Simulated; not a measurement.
Theory: DFT PBE, scalar-relativistic, plane waves, PAW. All cells share a 420 eV cutoff and Γ-centred k meshes spaced at most about 0.3 Å⁻¹ (about 0.25 or finer for metals, 2π included). No spin polarisation in the final relaxations.

Formation energies are uncorrected and refer to the elements' standard structures at the same level (O₂ as a molecule). The references include crystalline Hg.

A relaxed structure of ZnHgO2 has 12.90 Å³/atom, −0.52 eV/atom against the elements, no gap on its mesh:

```cif
data_structure
_symmetry_space_group_name_H-M 'P 1'
_symmetry_Int_Tables_number 1
_cell_length_a 3.3485
_cell_length_b 3.3485
_cell_length_c 4.6020
_cell_angle_alpha 90.000
_cell_angle_beta 90.000
_cell_angle_gamma 90.000
_cell_volume 51.60
loop_
_atom_site_label
_atom_site_type_symbol
_atom_site_fract_x
_atom_site_fract_y
_atom_site_fract_z
_atom_site_occupancy
Zn1 Zn 0.00000 0.00000 0.00000 1
Hg1 Hg 0.50000 0.50000 0.50000 1
O1 O 0.00000 0.00000 0.50000 1
O2 O 0.50000 0.50000 0.00000 1
```

Q: Predict cell, energy and gap of InHgO2 with the same space group and Wyckoff sites.

A: InHgO2 has a = 3.508 Å, c = 4.856 Å: 14.94 Å³/atom, −0.54 eV/atom against the elements, no gap on its mesh. The volume per atom changes by +15.8 % and the formation energy by -0.02 eV/atom (from unrounded values). Covalent radii: Zn 1.22 Å, In 1.42 Å; electronegativities 1.65 and 1.78. The cell follows the size of the atom. In is surrounded by 6 O at 2.43–2.48 Å; Hg is surrounded by 6 O at 2.43–2.48 Å; O on its first site has 2 In at 2.43 Å and 4 Hg at 2.48 Å; around O on its second site lie 2 Hg at 2.43 Å and 4 In at 2.48 Å.

```
CELL_PARAMETERS angstrom
3.50829 0.00000 0.00000
0.00000 3.50829 0.00000
0.00000 0.00000 4.85554
ATOMIC_POSITIONS crystal
In 0.00000 0.00000 0.00000
Hg 0.50000 0.50000 0.50000
O 0.00000 0.00000 0.50000
O 0.50000 0.50000 0.00000
```

The two cells were relaxed from separate starts that ended on the same group and sites; neither need be the stable form of its compound. Spin–orbit coupling, which can matter for Hg, is left out. In InHgO2 P4/mmm an odd number of electrons in the primitive cell allows no gap without spin; a larger cell or a magnetic state could open one. Cells relaxed within their symmetry can be saddle points.

Run times: of two of the runs behind this (PBE cell relaxation; inputs of 4 atoms), the shorter took 95 s of wall time and the longer 2.1 min, on one thread of Intel Xeon Platinum 8259CL (Skylake/Cascade Lake) or Intel Xeon Platinum 8375C (Ice Lake). Launch command: `dft run input.yaml --threads 1 --pin off --max-ram 2048MiB --backend cpu --events-out ev --progress --plain --runs-dir out`. The hosts were shared, so the times are rough. The program was a development build.
